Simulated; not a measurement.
The calculation used DFT PBE, scalar-relativistic, plane waves, PAW. All cells share a 420 eV cutoff and Γ-centred k meshes spaced at most about 0.3 Å⁻¹ (about 0.25 or finer for metals, 2π included). No spin polarisation.

All energies are static (0 K, no zero-point motion).

Problem. Order these relaxed structures of La3F by energy, lowest first, with the energy over the lowest of them.
1.

```
La F
1.0
     5.16025    0.00000    0.00000
     0.00000    5.16025    0.00000
     0.00000    0.00000    5.16025
La F
3 1
Direct
  0.00000 0.00000 0.50000
  0.00000 0.50000 0.00000
  0.50000 0.00000 0.00000
  0.00000 0.00000 0.00000
```

2.

```
La F
1.0
     6.24426    0.00000    0.00000
     0.00000    6.24426    0.00000
     0.00000    0.00000    6.24426
La F
6 2
Direct
  0.00000 0.25000 0.50000
  0.00000 0.75000 0.50000
  0.25000 0.50000 0.00000
  0.75000 0.50000 0.00000
  0.50000 0.00000 0.25000
  0.50000 0.00000 0.75000
  0.50000 0.50000 0.50000
  0.00000 0.00000 0.00000
```

3.

```
La F
1.0
     4.84774    0.00000    0.00000
     0.00000    4.84774    0.00000
     0.00000    0.00000    4.84774
La F
3 1
Cartesian
  0.0000 2.4239 2.4239
  2.4239 0.0000 2.4239
  2.4239 2.4239 0.0000
  0.0000 0.0000 0.0000
```

Solution. 1 (0 meV/atom), 2 (286 meV/atom), 3 (331 meV/atom). Forms: cell 1 anti-ReO3 type, Pm-3m; cell 2 Pm-3n; cell 3 Pm-3m. Counting La atoms around F (those within 1.25 times the shortest such distance or 1.15 times the sum of covalent radii, 1.27 where that leaves under three; the shortest distance is added where it exceeds 1.18 times the sum of covalent radii): cell 1 has F 6; cell 2 has F 12 from 3.5 Å; cell 3 has F 12 from 3.4 Å. All come from invented guesses.

Cells relaxed within their symmetry can be saddle points. Some types were kept out of the candidates beforehand, so the set may lack a known form.
